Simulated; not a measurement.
# Stability checks on a candidate for LaY₃O₆

It was reached by relaxing an invented guess, and it needn't be the stable form of this composition.

The calculation used DFT PBE, scalar-relativistic, plane waves, PAW. Settings of the last relaxation (10-atom cell): 420 eV, 6×6×2 k points, Gaussian smearing of 0.02 eV, no spin polarisation.

```cif
data_structure
_symmetry_space_group_name_H-M 'P3m1'
_symmetry_Int_Tables_number 156
_cell_length_a 3.7435
_cell_length_b 3.7435
_cell_length_c 11.9389
_cell_angle_alpha 90.000
_cell_angle_beta 90.000
_cell_angle_gamma 120.000
_cell_volume 144.89
loop_
_atom_site_label
_atom_site_type_symbol
_atom_site_symmetry_multiplicity
_atom_site_Wyckoff_symbol
_atom_site_fract_x
_atom_site_fract_y
_atom_site_fract_z
_atom_site_occupancy
La1 La 1 b 0.33333 0.66667 0.11966 1
Y1 Y 1 c 0.66667 0.33333 0.37982 1
Y2 Y 1 c 0.66667 0.33333 0.86352 1
Y3 Y 1 b 0.33333 0.66667 0.62192 1
O1 O 1 c 0.66667 0.33333 0.18712 1
O2 O 1 c 0.66667 0.33333 0.67440 1
O3 O 1 b 0.33333 0.66667 0.33587 1
O4 O 1 b 0.33333 0.66667 0.81890 1
O5 O 1 a 0.00000 0.00000 0.99216 1
O6 O 1 a 0.00000 0.00000 0.50664 1
```

The zero of energy is the elements' standard structures at the same level (O₂ as a molecule); no fitted shifts are applied.

Question: These tests were run: energy against the elements; random kick, then relaxation without symmetry; phonons on a 2×2×1 q mesh; elastic tensor. What do they show?

Answer:

```tsv
test	result
energy against the elements	−3.455 eV/atom
random kick, then relaxation without symmetry	returns
phonons on a 2×2×1 q mesh	no imaginary mode on the mesh, but the interpolation dips to 9i cm⁻¹ between its points
elastic tensor	least eigenvalue 7 GPa
```

It fails none of these tests. Whether a mixture of other phases lies lower isn't tested here.

The kick test ran on a coarse mesh. The run for the phonons used a 6×6×2 k mesh. The run for the elastic tensor used a 6×6×2 k mesh.

Wall times, where recorded: PBE single point (10 atoms), 21 s; PBE cell relaxation (2 runs, 10 atoms), 1.8 to 3.2 min each; PBE elastic-constant run (10 atoms), 38 min; PBE phonon run, 43 min. They ran on one thread of Intel Xeon at 2.5 GHz (Skylake/Cascade Lake). Launch command: `dft run input.yaml --threads 1 --pin off --max-ram 2560MiB --backend cpu --events-out ev --progress --plain --runs-dir out`. Each time covers all that its run computed. The hosts were shared, so the times are rough. The program was a development build.
